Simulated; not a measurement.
## Field gradients at the nuclei in TiH8N2F6

The cell is a computed structure from the Materials Project (it need not be an observed phase), its atoms then relaxed with PBE in this cell.

```
CELL_PARAMETERS angstrom
5.82372 0.00000 0.00000
-2.91186 5.04349 0.00000
0.00000 0.00000 4.88648
ATOMIC_POSITIONS crystal
Ti 0.00000 0.00000 0.00000
H 0.14075 0.57037 0.24861
H 0.42963 0.85925 0.24861
H 0.42963 0.57037 0.24861
H 0.66667 0.33333 0.47148
H 0.33333 0.66667 0.52852
H 0.57037 0.42963 0.75139
H 0.57037 0.14075 0.75139
H 0.85925 0.42963 0.75139
N 0.33333 0.66667 0.31783
N 0.66667 0.33333 0.68217
F 0.84413 0.15587 0.21466
F 0.84413 0.68827 0.21466
F 0.31173 0.15587 0.21466
F 0.68827 0.84413 0.78534
F 0.15587 0.31173 0.78534
F 0.15587 0.84413 0.78534
```

Sites (sets of like atoms) are named by element and the number of their first atom in this list.

The numbers come from a DFT calculation (r2SCAN, plane waves and PAW, scalar-relativistic, 500 eV cutoff, Γ-centred 5×5×5 k-points, Fermi–Dirac smearing 0.02 eV).

V_zz is the principal component of the electric field gradient with the largest magnitude, η = (V_xx − V_yy)/V_zz and C_Q = eQV_zz/h. Directions are in the Cartesian axes of the cell vectors above, for the atom listed; none is given where the gradient is under 0.02 or η is above 0.95.

```csv
site,first atom,first shell,V_zz (10²¹ V/m²),η,"direction of V_zz (x, y, z)"
Ti,1,6 F at 1.89 Å,1.48,0.00,0.00 0.00 1.00
H2,2,1 N at 1.03 Å; also 2 F at 2.16 Å,3.02,0.03,0.82 0.47 0.33
H5,5,1 N at 1.03 Å; also 3 F at 2.19 Å,2.98,0.00,0.00 0.00 1.00
N,10,4 H at 1.03 Å,-0.16,0.00,0.00 0.00 1.00
F,12,1 Ti at 1.89 Å; also 3 H at 2.16–2.19 Å,4.89,0.30,0.74 -0.43 -0.52
```

An axis of threefold or higher order runs through Ti, H5 and N, so V_zz lies along it and η is zero. At H2 V_zz points along its bond to N (within 1°). At F V_zz points along its bond to Ti (within 3°).

The largest force is 0.3 eV/Å, so the atoms aren't at the calculated equilibrium and relaxing them would move these values. The lattice is static: at room temperature ammonium may turn and average the couplings of its hydrogen.

The run took 17 s of wall time (18 s of CPU time) and 0.86 GiB at its peak, on 1 thread of AMD EPYC 7R13 Processor (Zen 3) (x86_64; 2 cores open to the job, memory cap 2.5 GiB, no GPU), a shared host with a load of 0.6 a core.
